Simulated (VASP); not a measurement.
## LaSe: single point with PBE

LaSe:

```xyz
2
Lattice="0.0000 2.8095 2.8095 2.8095 0.0000 2.8095 2.8095 2.8095 0.0000" Properties=species:S:1:pos:R:3 pbc="T T T"
La    0.0000    0.0000    0.0000
Se    2.8095    2.8095    2.8095
```

The cell was built by a generator and needn't be a form met in nature.

```yaml
Program: VASP 6.6.1
Task: single point
Functional: PBE
Potentials_or_basis: VASP PAW PBE potentials, release 64 (La, Se)
Cutoff: 520 eV
k_mesh: 12 × 12 × 12
Occupations: gaussian, width 0.05 eV
Spin: no spin polarisation
Dipole_correction: no
Further_INCAR_settings: ALGO = Normal; EDIFF = 1e-07; NBANDS = 16
```

```yaml
Pressure: 29.9 GPa
Band_gap_on_the_k_mesh: none (metal or under the smearing width)
```

Levels at points of the mesh, in eV from the Fermi level:
```tsv
k point	band 5	band 6	band 7	band 8	band 9	band 10	band 11	band 12
(0.00, 0.00, 0.00)	-14.45	-2.86	-2.86	-2.86	0.03	0.03	0.03	1.26
(0.50, 0.00, 0.00)	-11.86	-6.17	-5.01	-5.01	1.47	2.08	2.08	2.63
(0.50, 0.50, 0.00)	-14.46	-3.01	-2.75	-2.75	-2.38	2.35	2.36	2.55
```

Wall time 28 s on 1 thread of Intel(R) Xeon(R) 6975P-C (Granite Rapids) (shared host), peak memory 0.22 GiB.

Caveat: the pressure on the cell as given is tens of GPa. Spin-orbit coupling is left out, which matters for the levels of La.
